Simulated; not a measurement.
Level of theory: DFT PBE, scalar-relativistic, plane waves, PAW. Settings: cutoff 420 eV, Γ-centred meshes spaced at most about 0.3 Å⁻¹ (2π included), Gaussian smearing. No spin polarisation.

The zero of energy is the elements' standard structures at the same level (N₂ as a molecule); no fitted shifts are applied.

These are static total energies at zero pressure. Only the structures computed here compete, so a lower one can exist. Kohn–Sham gaps at this level usually fall short of measured ones.

A search for Al2GaN3 gave 13 distinct relaxed structures, 1 of them from databases. Coordination counts N atoms around Al and Ga (those within 1.25 times the shortest such distance or 1.15 times the sum of covalent radii). Cells relaxed within their symmetry can be saddle points.

Problem. What is the best candidate for Al2GaN3?

Solution. The one with Al and Ga ordered on wurtzite sites, space group Cmc2_1 (No. 36), reached from: a cell proposed by chemical analogy. It has a = 9.473 Å, b = 5.466 Å, c = 5.103 Å, 11.0 Å³/atom, a gap of 3.23 eV on the mesh. Al has 4 N at 1.90–1.91 Å; around Ga lie 4 N at 1.97–1.98 Å; N on a site of symmetry 1 has 3 Al at 1.90–1.91 Å and 1 Ga at 1.97 Å; N on a site of symmetry m is surrounded by 2 Al at 1.90 Å and 2 Ga at 1.97–1.98 Å. Its energy over the elements is −1.057 eV/atom. It lies below the elements, which doesn't yet make it stable against other compounds or structures. It is an invented cell; the lowest one relaxed from a database has Al and Ga ordered on wurtzite sites, space group Cm (No. 8) and lies 4 meV/atom higher.

```
CELL_PARAMETERS angstrom
4.73627 -2.73321 0.00000
4.73627 2.73321 0.00000
0.00000 0.00000 5.10255
ATOMIC_POSITIONS crystal
Al 0.83358 0.50216 0.50026
Al 0.49784 0.16642 0.50026
Al 0.50216 0.83358 0.00026
Al 0.16642 0.49784 0.00026
Ga 0.16914 0.83086 0.50079
Ga 0.83086 0.16914 0.00079
N 0.16679 0.49071 0.37505
N 0.50929 0.83321 0.37505
N 0.82453 0.17547 0.38860
N 0.17547 0.82453 0.88860
N 0.49071 0.16679 0.87505
N 0.83321 0.50929 0.87505
```

Problem. How much higher is the Imm2 structure with 11.0 Å³/atom and coordination Al 4, Ga 4 (reached from: a cell proposed by chemical analogy)?

Solution. 14 meV/atom. Its gap on the mesh is 3.06 eV.

Problem. How much higher is the I-4m2 structure with 11.0 Å³/atom and coordination Al 4, Ga 4 (reached from: a cell proposed by chemical analogy)?

Solution. 16 meV/atom. Its gap on the mesh is 3.02 eV.

Some structure types and database cells were kept out of the candidates from the start, so a known form may be missing.
